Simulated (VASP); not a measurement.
# H₂Te: self-consistent run

H₂Te, molecule in box, 3 atoms in the cell. R2SCAN; PAW potentials Te, H (PBE set).

The cell is changed on purpose: last atom moved by 0.05 Å along z.

What the run is for: forces.

## Input

INCAR:
```
  METAGGA = R2SCAN
  ISMEAR = 0
  SIGMA = 0.03
  LWAVE = F
  LCHARG = F
  ISIF = 0
  PREC = Accurate
  LASPH = T
  LREAL = F
  ALGO = Normal
  EDIFF = 1E-7
  NELM = 120
  GGA_COMPAT = F
  ENCUT = 560
  EFERMI = MIDGAP
  NELMDL = -8
  LMIXTAU = T
  NBANDS = 26
```

KPOINTS:
```
k-points
0
Gamma
  1 1 1
```

POSCAR:
```
TeH2
1.0
   11.0000000000      0.0000000000      0.0000000000
    0.0000000000     11.0000000000      0.0000000000
    0.0000000000      0.0000000000     10.0000000000
Te H
1 2
Direct
    0.5657545500      0.4415863600      0.5429100000
    0.5360000000      0.5891500000      0.5436200000
    0.4366090900      0.4146681800      0.4681800000
```

Commands:
```
cat potpaw_PBE.64/Te/POTCAR potpaw_PBE.64/H/POTCAR > POTCAR
mpirun -np 1 vasp_gam > vasp.out
```

## Result

- Gap on the mesh (eV): 4.481
- Fermi level (eV): -3.217

Levels at the zone centre (eV from the valence top there):

| 1 | 2 | 3 |
|---|---|---|
| -2.835 | 0.000 | 4.481 |

The largest force is 0.497 eV/A.

VASP 6.6.1 took 428 s on 1 core (AMD EPYC 9R45 (Zen 5)), a shared host.
